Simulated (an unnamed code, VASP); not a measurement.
# MgGe in VASP and in the unnamed code

File INCAR:

```
PREC     = Accurate       # precision mode
ENCUT    = 600            # plane-wave cutoff, eV
EDIFF    = 1E-7           # SCF threshold, eV
ISMEAR   = 0              # smearing method
SIGMA    = 0.1            # smearing width, eV
LREAL    = False          # projectors in reciprocal space
LASPH    = True           # aspherical terms in the spheres
NELM     = 80             # most SCF steps
ALGO     = Fast           # electronic algorithm
ISIF     = 3              # what is computed and relaxed
LWAVE    = False          # write WAVECAR
LCHARG   = False          # write CHGCAR
GGA      = PE             # functional
IBRION   = 2              # ionic algorithm
NSW      = 100            # ionic steps
EDIFFG   = -0.01          # ionic threshold
```

Contents of KPOINTS:

```
regular mesh
0
Gamma
  18 18 18
```

POSCAR

```
MgGe
1.0
    0.0000000000      2.8040388908      2.8040388908
    2.8040388908      0.0000000000      2.8040388908
    2.8040388908      2.8040388908      0.0000000000
Mg Ge
1 1
Direct
    0.0000000000      0.0000000000      0.0000000000
    0.5000000000      0.5000000000      0.5000000000
```

Input for the unnamed code:

```yaml
crystal:
  lattice:
    - [0.0, 2.8040388908, 2.8040388908]
    - [2.8040388908, 0.0, 2.8040388908]
    - [2.8040388908, 2.8040388908, 0.0]
  atoms:
    - { symbol: Mg, position: [0.0, 0.0, 0.0] }
    - { symbol: Ge, position: [0.5, 0.5, 0.5] }
basis:
  ecutwfc: 420
kpoints:
  mp_grid: { grid: [18, 18, 18] }
hamiltonian:
  xc: pbe
scf:
  occupations: { method: gaussian, width: 0.1 }
output:
  forces: true
  stress: true
  eigenvalues: true
  write_density: true
  write_potential: true
  elf: true
  volumetric_format: npy
relax:
  adjacent_minimum: "off"
  f_tol: 0.01
  max_steps: 80
  cell: { stress_tol: 0.05 }
```

Alike in both runs: task relaxation of cell and atoms; functional PBE; k mesh 18 × 18 × 18; occupations gaussian, width 0.1 eV; no spin polarisation.

|  | VASP | unnamed code |
| --- | --- | --- |
| version | VASP 6.6.1 | unnamed code |
| potentials or method | VASP PAW PBE potentials, release 64 (Mg, Ge_d) | scalar-relativistic, plane waves, PAW |
| plane-wave cutoff (eV) | 600 | 420 |
| valence electrons in the cell | 16 | 24 |

```tsv
	VASP	unnamed code	unnamed code less VASP
gap on the k mesh at the Fermi level, each at its own relaxed structure (eV)	none	none	-
relaxed volume (Å³/atom)	21.94	21.96	+0.018
relaxed cell length with the largest relative difference (Å)	3.959	3.960	+0.0011
```

A gap of «none» marks a metal or a gap that the smearing closes. The two sets of potentials don't hold the same shells in valence.

How long it took:

- unnamed code: 14 s of wall time on 1 thread of an Intel Xeon 6975P-C (Granite Rapids), started by `dft run input.yaml --threads 1 --pin off --max-ram 2048MiB --backend cpu --events-out ev --progress --plain --runs-dir out`.

Each time is that of a single run on a shared host, so it is rough. The unnamed code's time covers its whole relaxation, of 3 steps. The unnamed code was a development build. These times show the scale of the cost.
